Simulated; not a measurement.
# WC-type LaN

The computed numbers are results of PBE, scalar-relativistic (no spin polarisation) in a plane-wave PAW code at 420 eV, 12×12×10 k-mesh, Gaussian smearing of 0.05 eV; PAW files: the program's generated set soft_2.

```
La N
1.0
     3.56703    0.00000    0.00000
    -1.78352    3.08914    0.00000
     0.00000    0.00000    3.24760
La N
1 1
Direct
  0.00000 0.00000 0.00000
  0.66667 0.33333 0.50000
```

The start was a prototype's sites filled with these elements. The Crystallography Open Database lists the compound in space group Fm-3m (rock salt), so this is a trial structure.

The cell is relaxed to zero pressure at this level.

The cell has space group P-6m2 (read at 0.01 Å). In it the stress is 0.01, 0.01, 0.00, 0.00, 0.00, 0.00 GPa and the largest force component 0.000 eV/Å. Each change below starts from this cell, without further relaxation. Stress is in GPa, positive in compression, in the order xx, yy, zz, yz, xz, xy; energies are counted from the cell above and are free energies with the smearing's entropy, which match forces and stress in a metal.

Problem. One atom was moved along a Cartesian axis, and these forces appeared. Which atom, and about how far?
| atom | Fx (eV/Å) | Fy | Fz |
| --- | --- | --- | --- |
| La1 | 0.000 | 0.184 | 0.000 |
| N2 | 0.000 | -0.184 | 0.000 |

Solution. Atom 2 (N) is moved by 0.12 Å along y; the energy changes by 10.1 meV per cell. Moving the other atom the opposite way is the same thing.

Problem. What happens when atom 2 (N) is moved by 0.02 Å along x?

Solution. The energy changes by 0.2 meV per cell, and the force on it along the shift is -0.0249 eV/Å (−F/u = 1.25 eV/Å²). Stress: 0.01, 0.02, 0.02, 0.00, 0.00, 0.09.
| atom | Fx (eV/Å) | Fy | Fz |
| --- | --- | --- | --- |
| La1 | 0.025 | 0.000 | 0.000 |
| N2 | -0.025 | 0.000 | 0.000 |

Problem. What stress follows from an engineering strain of 3 % in yy, atoms carried along?

Solution. -2.56, -5.49, -0.56, 0.00, 0.00, 0.00 GPa; the energy changes by 18.6 meV per cell.
```tsv
atom	Fx (eV/Å)	Fy	Fz
La1	0.000	0.051	0.000
N2	0.000	-0.051	0.000
```
The change of the stress over the strain gives a clamped-atom stiffness of about 183 GPa for this component, a secant value that lies under the elastic constant in tension and over it in compression, by several per cent for each per cent of strain.
In a harmonic crystal the energy would rise by V(½Cε² − σ₀ε), with σ₀ the stress of the unstrained cell, = 18.3 meV, which matches.

Problem. A single strain component, atoms carried along, gave the stress -5.31, -2.74, -0.56, 0.00, 0.00, 0.00. Which component, and about how large?

Solution. An engineering strain of 3 % in xx; the energy changes by 18.2 meV per cell.

Problem. All atoms and the cell are disturbed at random:
```xyz
2
Lattice="3.5603 -0.0066 0.0081 -1.7858 3.0484 0.0129 0.0074 0.0178 3.2355" Properties=species:S:1:pos:R:3 pbc="T T T"
La   -0.0577    0.0653   -0.0435
N     1.8397    0.9554    1.6709
```
Give the energy change, the stress and the forces.

Solution. 29.6 meV per cell; stress 2.67, 4.17, 3.11, 0.12, 0.51, 0.80 GPa. The gap on the mesh goes from zero (metallic) to 0.07 eV (close to the smearing width).
| atom | Fx (eV/Å) | Fy | Fz |
| --- | --- | --- | --- |
| La1 | 0.250 | -0.264 | -0.077 |
| N2 | -0.250 | 0.264 | 0.077 |

Problem. All atoms and the cell are disturbed at random:
```xyz
2
Lattice="3.5673 0.0139 0.0198 -1.7716 3.0960 -0.0234 0.0180 -0.0142 3.2814" Properties=species:S:1:pos:R:3 pbc="T T T"
La    0.0076    0.0147   -0.0190
N     1.7891    1.0195    1.6651
```
Give the energy change, the stress and the forces.

Solution. 3.3 meV per cell; stress -0.65, -0.72, -3.42, -0.27, 0.27, -0.47 GPa.
```tsv
atom	Fx (eV/Å)	Fy	Fz
La1	-0.026	-0.026	-0.082
N2	0.026	0.026	0.082
```

Spin–orbit coupling, which matters for such heavy elements, is left out.

Timing: 7 timed runs behind this (PBE single point; inputs of 2 atoms) needed 4.5 to 13 s of wall time each (median 7.2 s), on 2 threads of Arm Neoverse V2. Launch command: `dft run input.yaml --threads 2 --pin off --max-ram 2662MiB --backend cpu --events-out ev --progress --plain --runs-dir out`. The hosts were shared with other jobs. The program was a development build.
